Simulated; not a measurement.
## GaAs, settings compared

Launch command:

```bash
dft run input.yaml --threads 1 --pin off --max-ram 2560MiB --backend cpu --events-out ev --progress --plain --runs-dir out
```

input.yaml:

```yaml
crystal:
  lattice:
    - [0.0, 2.776871, 2.776871]
    - [2.776871, 0.0, 2.776871]
    - [2.776871, 2.776871, 0.0]
  atoms:
    - { symbol: Ga, position: [0.0, 0.0, 0.0] }
    - { symbol: As, position: [0.25, 0.25, 0.25] }
  symmetry: { tolerance: 0.0003 }
kpoints:
  mp_grid: { grid: [6, 6, 6], shift: [0, 0, 0] }
magnetization:
  spin_polarized: false
scf:
  occupations: { method: fermi_dirac }
hamiltonian:
  pseudopotentials: { kind: paw }
  xc: pbe
basis:
  ecutwfc: 420
output:
  forces: true
  stress: true
  eigenvalues: true
```

Origin of the cell: a known structure type with other elements, at an estimated volume, so it need not be a known compound.

The smearing width isn't typed, so it takes its default of 0.1 eV.

Output of this run (shortened):

```
SCF iter   1: F=—  HF=-8639.734912 eV  Δρ=1.39e-3  dr2=1.19e-3
SCF iter   2: F=—  HF=-8639.734045 eV  Δρ=7.80e-4  dr2=2.11e-4
SCF iter   3: F=—  HF=-8639.733951 eV  Δρ=2.10e-4  dr2=2.13e-5
SCF iter   4: F=—  HF=-8639.733973 eV  Δρ=7.67e-5  dr2=1.88e-6
SCF iter   5: F=—  HF=-8639.733977 eV  Δρ=2.18e-5  dr2=1.42e-7
SCF iter   6: F=-8639.733978 eV  HF=-8639.733978 eV  Δρ=6.75e-6  dr2=1.05e-8
SCF 1 converged in 6 iterations: F = -8639.733978 eV  dr2 = 1.05e-8
SCF converged after 6 iterations
Free energy (F): -8639.733978 eV
Harris-Foulkes:  -8639.733978 eV  (|F-HF|=2.50e-8)
Internal energy: -8639.733716 eV  (E = F + TS)
E sigma→0 (E₀):  -8639.733847 eV
Entropy (-TS):   -0.000262 eV (-0.131 meV/atom)
Fermi energy:    9.440482 eV
--- Per-component energies (eV) ---
  E_band       = -293.912575
  E_kinetic    = 221.103134
  E_local      = -3837.245100  (includes V_loc(G=0)·N_el)
  E_nonlocal   = -245.798253
  E_hartree    = 1942.878064
  E_xc         = -149.299125
  E_vxc        = -138.616805  (∫ρ·V_xc dr)
  E_paw        = -3824.071990  (= ΣΔE_a)
  E_vpaw       = -179.112563  (= ΣTr[D̂ρ^β])
  E_aug_tail   = -0.000106  (compensation charges beyond the density's cutoff)
  E_ewald      = -2747.300340
  E_smearing   = -0.000262  (= −TS)
  Σ components = -8639.733978   (vs F -8639.733978, Δ=0.00e0)
--- Forces (eV/Å), atoms counted from 1 ---
  atom   1  Ga     0.000000    -0.000000     0.000000
  atom   2  As    -0.000000     0.000000    -0.000000
  max |Σ_I F_I| component: 2.22e-16 eV/Å
--- Stress (GPa, compression-positive) ---
        7.860597       0.000000       0.000000
        0.000000       7.860597       0.000000
       -0.000000       0.000000       7.860597
  P = ⅓ Tr σ = 7.8606 GPa (78.606 kbar)
```

The same input was run again with these changes:

1. `basis.ecutrho_ratio` default → 4
2. `scf.algorithm` default → density_mixing
3. `scf.convergence.dr2_threshold` default → 1.0e-08; `scf.algorithm` default → density_mixing
4. `scf.occupations` { method: fermi_dirac } → { method: fixed }; `scf.max_iter` default → 100

| run | end | SCF iterations | P (GPa) | max force component (eV/Å) | moment (μB) | ΔE(σ→0) (meV/atom) |
| --- | --- | --- | --- | --- | --- | --- |
| base | converged | 6 | 7.86 | 0.000 | – | 0 |
| 1 | converged | 6 | 7.86 | 0.000 | – | 0.00 |
| 2 | converged | 6 | 7.86 | 0.000 | – | 0.00 |
| 3 | converged | 7 | 7.86 | 0.000 | – | 0.00 |
| 4 | converged | 6 | 7.86 | 0.000 | – | -0.04 |

Energies are compared only where functional, datasets, charge and starting cell are the same.

The base run took 0.68 s of wall time on 1 CPU thread(s) of a shared host, from the program's own first density.
